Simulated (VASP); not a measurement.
Runs of VASP 6.6.1 on CuF2. It takes space group P-3m1 (No. 164, trigonal). The conventional cell has a = 2.937 Å, b = 2.937 Å, c = 4.737 Å, α = 90.00°, β = 90.00°, γ = 120.00°. Around Cu (site symmetry -3m) lie 6 F at 2.07 Å. F (site symmetry 3m) has 3 Cu at 2.07 Å as nearest neighbours. The cell comes from a database or a generator and needn't be the stable form of this composition.

```tsv
level	gap on the mesh (eV)	pressure (GPa)	relaxed volume (Å³/atom)
BLYP	none	0.0	14.68
BLYP+D3	none	0.0	(a)
BLYP+D4	none	0.0	11.77
BLYP+D3(BJ)	none	0.0	11.77
```

Alike in all rows: task relaxation of cell and atoms; potentials or basis VASP PAW PBE potentials, release 64 (Cu, F); no spin polarisation; cell relaxed; k mesh 10 × 10 × 6; cutoff (eV) 600; smearing fermi-dirac 0.05 eV.

Q: Estimate the missing entries.

A: (a) 11.69.

Caveats: the PAW data sets were made with another functional, which shifts forces and pressure a little; an odd number of electrons without spin polarisation forces a metal; a magnetic or distorted state may lie lower; the run has no spin polarisation; semilocal functionals often make such compounds metallic where correlation or magnetic order opens a gap, which also shifts bond lengths; pairwise dispersion overbinds metals, which lowers pressure and volume (some runs); the volume moved by over 15 % at a fixed basis, so the end points are rough (some runs).

A gap of «none» marks a metal or a gap under the smearing width.

Wall time of the runs with 3 atoms in the input: BLYP+D3 cell relaxation, 8.7 min; BLYP+D3(BJ) cell relaxation, 9.2 min; BLYP+D4 cell relaxation, 9.8 min; BLYP cell relaxation, 17 min. They ran on one MPI rank of AMD EPYC 9R45 (Zen 5). Launch command: `mpirun -np 1 vasp_std > vasp.out`. The times give a sense of scale, and aren't a controlled comparison. The hosts were shared with other jobs, which can slow a run.
